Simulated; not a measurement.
The calculation used an electronic-structure code, DFT PBE, scalar-relativistic, plane waves, PAW. All cells share a 420 eV cutoff and Γ-centred k meshes spaced at most about 0.3 Å⁻¹ (about 0.25 or finer for metals, 2π included). No spin polarisation.

Each guess is relaxed in cell and atoms at zero pressure, on a coarse mesh first where it starts far from rest and then on a converged one. The steps can't lower the symmetry of the start, but it can rise. Energies are static (0 K, no zero-point motion).

Two unrelaxed guesses for Al₃BAs₂:

Guess 1.

```cif
data_structure
_symmetry_space_group_name_H-M 'P6/mmm'
_symmetry_Int_Tables_number 191
_cell_length_a 5.4233
_cell_length_b 5.4233
_cell_length_c 4.1657
_cell_angle_alpha 90.000
_cell_angle_beta 90.000
_cell_angle_gamma 120.000
_cell_volume 106.11
loop_
_atom_site_label
_atom_site_type_symbol
_atom_site_symmetry_multiplicity
_atom_site_Wyckoff_symbol
_atom_site_fract_x
_atom_site_fract_y
_atom_site_fract_z
_atom_site_occupancy
Al1 Al 3 g 0.50000 0.00000 0.50000 1
B1 B 1 a 0.00000 0.00000 0.00000 1
As1 As 2 c 0.66667 0.33333 0.00000 1
```

Guess 2.

```cif
data_structure
_symmetry_space_group_name_H-M 'P-4m2'
_symmetry_Int_Tables_number 115
_cell_length_a 3.9307
_cell_length_b 3.9307
_cell_length_c 7.4427
_cell_angle_alpha 90.000
_cell_angle_beta 90.000
_cell_angle_gamma 90.000
_cell_volume 114.99
loop_
_atom_site_label
_atom_site_type_symbol
_atom_site_symmetry_multiplicity
_atom_site_Wyckoff_symbol
_atom_site_fract_x
_atom_site_fract_y
_atom_site_fract_z
_atom_site_occupancy
Al1 Al 2 g 0.00000 0.50000 0.68165 1
Al2 Al 1 b 0.50000 0.50000 0.00000 1
B1 B 1 d 0.00000 0.00000 0.50000 1
As1 As 2 f 0.50000 0.50000 0.66193 1
```

Question: Do they relax into the same structure? If not, which is lower?

Answer: No. Guess 2 ends lower, by 0.44 eV/atom. Guess 1: P6/mmm at 17.7 Å³/atom → P6/mmm at 21.0 Å³/atom; Guess 2: P-4m2 at 19.2 Å³/atom → P-4m2 at 23.8 Å³/atom. Counting As or B atoms around Al (for each partner element, those within 1.25 times its shortest distance or 1.15 times the sum of covalent radii, where it is the nearest in units of that sum or under 1.3; a slash parts the counts of unlike sites), the end of guess 1 has Al 4 and the end of guess 2 has Al 2/4. End of guess 1. Conventional cell: a = 6.347 Å, c = 3.605 Å. Around Al lie 4 As at 2.57 Å, 4 Al at 3.17 Å, 2 Al at 3.60 Å and 4 B at 3.65 Å; B is surrounded by 2 B at 3.60 Å, 12 Al at 3.65 Å and 6 As at 3.66 Å (long contacts); As has 6 Al at 2.57 Å, 5 As at 3.60–3.66 Å and 3 B at 3.66 Å. End of guess 2. Conventional cell: a = 3.873 Å, c = 9.511 Å. Around Al on a site of symmetry 2mm lie 2 B at 2.13 Å and 2 As at 2.48 Å; around B lie 4 Al at 2.13 Å; As is surrounded by 1 Al at 2.32 Å and 2 Al at 2.48 Å; 1 more site not described.

Ends held by symmetry can be saddle points. Neither end is the lowest form computed: that has space group P-3m1 (No. 164) and lies 0.39 eV/atom below the better end. Even the lowest of the cells shown lies +0.45 eV/atom against the elements. Some structure types and database cells were kept out of the candidates from the start, so a known form may be missing.
